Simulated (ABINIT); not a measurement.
Input of an ABINIT 10.8.3 (patched build) run:

The input run.abi:

```
# Pseudopotentials
pp_dirpath "./"
pseudos "Ga.upf, F.upf"

# Structure
acell 3*1.0
rprim
     5.4568772814     0.0000000000     0.0000000000
     0.0000000000     5.4568772814     0.0000000000
     0.0000000000     0.0000000000     7.4004148692
ntypat 2
znucl 31 9
natom 2
typat 1 2
xcart
     0.0000000000     0.0000000000     0.0000000000
     2.7284386407     2.7284386407     3.7002074346

# Plane-wave basis
ecut 36.0

# k points
kptopt 1
ngkpt 7 7 5
nshiftk 1
shiftk 0.0 0.0 0.0

# Exchange and correlation
ixc -116133

# Bands and occupations
nband 14
occopt 3
tsmear 0.05 eV

# SCF cycle
nstep 100
tolvrs 1.0e-10

# Output
iomode 3
prtwf 0
prtden 0
prteig 0
prtebands 0
enunit 2
```

Potentials or basis: PseudoDojo NC SR PBEsol v0.4.1 standard.

The run is started by

```console
$ mpirun --bind-to none -np 4 abinit run.abi > log 2>&1
```

Q: Estimate the band gap on the k mesh.

A: 0.75 eV, indirect (least direct gap 1.97 eV).

Q: What does it give for the pressure?

A: -9.3 GPa.

Stress tensor (GPa, compression positive):
```
 -4.28   0.00   0.00
  0.00  -4.28   0.00
  0.00   0.00 -19.34
```

Caveat: the cutoff is short for stress, so the pressure is rough; an odd mesh through Γ misses points on the zone boundary, where band edges often lie. Expect the measured gap to be larger: semilocal functionals such as PBEsol lack the derivative discontinuity.

The PBEsol single point behind this (2 atoms in its input) needed 18 s on 4 MPI ranks of AMD EPYC 7R43 (Zen 3). The host was shared, so the time is rough.
